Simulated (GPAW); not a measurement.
Here is a GPAW 26.7.0 calculation.

run.py

```python
from ase.calculators.mixing import SumCalculator
from ase.filters import FrechetCellFilter
from ase.io import read, write
from ase.optimize import BFGS
from dftd3.ase import DFTD3
from gpaw import GPAW, PW, setup_paths

setup_paths.insert(0, '.')

atoms = read('POSCAR')

calc = GPAW(mode=PW(600),
            xc='BLYP',
            kpts={'size': (8, 8, 8), 'gamma': True},
            occupations={'name': 'fermi-dirac', 'width': 0.05},
            nbands=19,
            convergence={'density': 1e-05, 'forces': 0.0001},
            eigensolver='davidson',
            maxiter=150,
            txt='gpaw.txt')
atoms.calc = SumCalculator([calc, DFTD3(method='blyp', damping='d3bj')])
opt = BFGS(FrechetCellFilter(atoms), trajectory='relax.traj', logfile='-')
done = opt.run(fmax=0.02, steps=60)
calc.write('gs.gpw')
write('result.traj', atoms)
print('Converged:', done)
print('Cell:', atoms.cell.cellpar().round(4))
print('Volume:', round(atoms.get_volume(), 4))
print(atoms.get_scaled_positions().round(5))
```

Contents of POSCAR:

```
TiTe
1.0
    0.0000000000      3.0500668100      3.0500668100
    3.0500668100      0.0000000000      3.0500668100
    3.0500668100      3.0500668100      0.0000000000
Ti Te
1 1
Direct
    0.5000000000      0.5000000000      0.5000000000
    0.0000000000      0.0000000000      0.0000000000
```

Potentials or basis: PAW data sets generated in the run's folder for this functional, pw.

The run is started by

```sh
$ gpaw-setup -f BLYP Te Ti
$ OMP_NUM_THREADS=1 python run.py
```

What does it give for the relaxed volume?

21.29 Å³/atom.

Estimate the dispersion energy per atom.

-1.384 eV.

Predict the space group after relaxing (to 0.05 Å).

Fm-3m (No. 225).

Final structure:
```
Ti Te
1.0
     0.00000    2.77176    2.77176
     2.77176    0.00000    2.77176
     2.77176    2.77176    0.00000
Ti Te
1 1
Cartesian
  2.7718 2.7718 2.7718
  0.0000 0.0000 0.0000
```

Caveat: the real-space grid changes only in steps as the cell moves; the volume moved by over 15 % at a fixed basis, so the end points are rough; pairwise dispersion overbinds metals, which lowers pressure and volume. The run has no spin-orbit coupling, so splittings on Te are missing.

Cost: the BLYP+D3(BJ) cell relaxation behind this (2 atoms in its input) took 68 s (wall time) on one thread of Intel Xeon Platinum 8488C (Sapphire Rapids). The host was shared with other jobs, which can slow a run.
